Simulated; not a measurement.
Computed with DFT PBE, scalar-relativistic, plane waves, PAW. Settings: cutoff 420 eV, Γ-centred meshes spaced at most about 0.3 Å⁻¹, and about 0.25 Å⁻¹ or finer for metals (2π included), Gaussian smearing. No spin polarisation.

Temperature and zero-point effects are left out.

Two relaxed structures of InSb3:

A.

```cif
data_structure
_symmetry_space_group_name_H-M 'P6_3/mmc'
_symmetry_Int_Tables_number 194
_cell_length_a 4.9271
_cell_length_b 4.9271
_cell_length_c 11.7254
_cell_angle_alpha 90.000
_cell_angle_beta 90.000
_cell_angle_gamma 120.000
_cell_volume 246.52
loop_
_atom_site_label
_atom_site_type_symbol
_atom_site_symmetry_multiplicity
_atom_site_Wyckoff_symbol
_atom_site_fract_x
_atom_site_fract_y
_atom_site_fract_z
_atom_site_occupancy
In1 In 2 c 0.33333 0.66667 0.25000 1
Sb1 Sb 2 b 0.00000 0.00000 0.25000 1
Sb2 Sb 4 f 0.33333 0.66667 0.55393 1
```

B.

```cif
data_structure
_symmetry_space_group_name_H-M 'Fm-3m'
_symmetry_Int_Tables_number 225
_cell_length_a 7.5802
_cell_length_b 7.5802
_cell_length_c 7.5802
_cell_angle_alpha 90.000
_cell_angle_beta 90.000
_cell_angle_gamma 90.000
_cell_volume 435.56
loop_
_atom_site_label
_atom_site_type_symbol
_atom_site_symmetry_multiplicity
_atom_site_Wyckoff_symbol
_atom_site_fract_x
_atom_site_fract_y
_atom_site_fract_z
_atom_site_occupancy
In1 In 4 a 0.00000 0.00000 0.00000 1
Sb1 Sb 8 c 0.25000 0.75000 0.75000 1
Sb2 Sb 4 b 0.50000 0.00000 0.00000 1
```

Question: Which is lower in energy, and by how much?

Answer: B is lower, by 9 meV/atom. A has space group P6_3/mmc (No. 194), 30.8 Å³/atom and no gap on its mesh; B has the BiF3 (D0_3) type, space group Fm-3m (No. 225), 27.2 Å³/atom and no gap. Counting Sb atoms around In (those within 1.25 times the shortest such distance or 1.15 times the sum of covalent radii, 1.27 where that leaves under three; a plus sign parts nearer from farther groups), A has In 3 and B has In 8+6. The denser one is the lower, and pressure would at first widen the difference. Even the lower one lies +0.17 eV/atom against the reference forms of the elements (uncorrected), so neither is stable at this level. In A, In is surrounded by 3 Sb at 2.84 Å and 8 Sb at 3.56–3.66 Å; Sb on a site of symmetry -6m2 is surrounded by 3 In at 2.84 Å and 6 Sb at 3.66 Å; Sb on a site of symmetry 3m has 3 Sb at 3.11 Å, 4 In at 3.56–3.66 Å and 3 Sb at 3.66 Å. In B, In has 8 Sb at 3.28 Å and 6 Sb at 3.79 Å; Sb on a site of symmetry -43m is surrounded by 4 In at 3.28 Å, 4 Sb at 3.28 Å and 6 Sb at 3.79 Å; Sb on a site of symmetry m-3m is surrounded by 8 Sb at 3.28 Å and 6 In at 3.79 Å. Origin: A, invented; B, reached from a Materials Project cell.

For metals, differences of a few meV/atom aren't resolved. These runs have no spin–orbit coupling, which can matter for Sb. Cells relaxed within their symmetry can be saddle points.
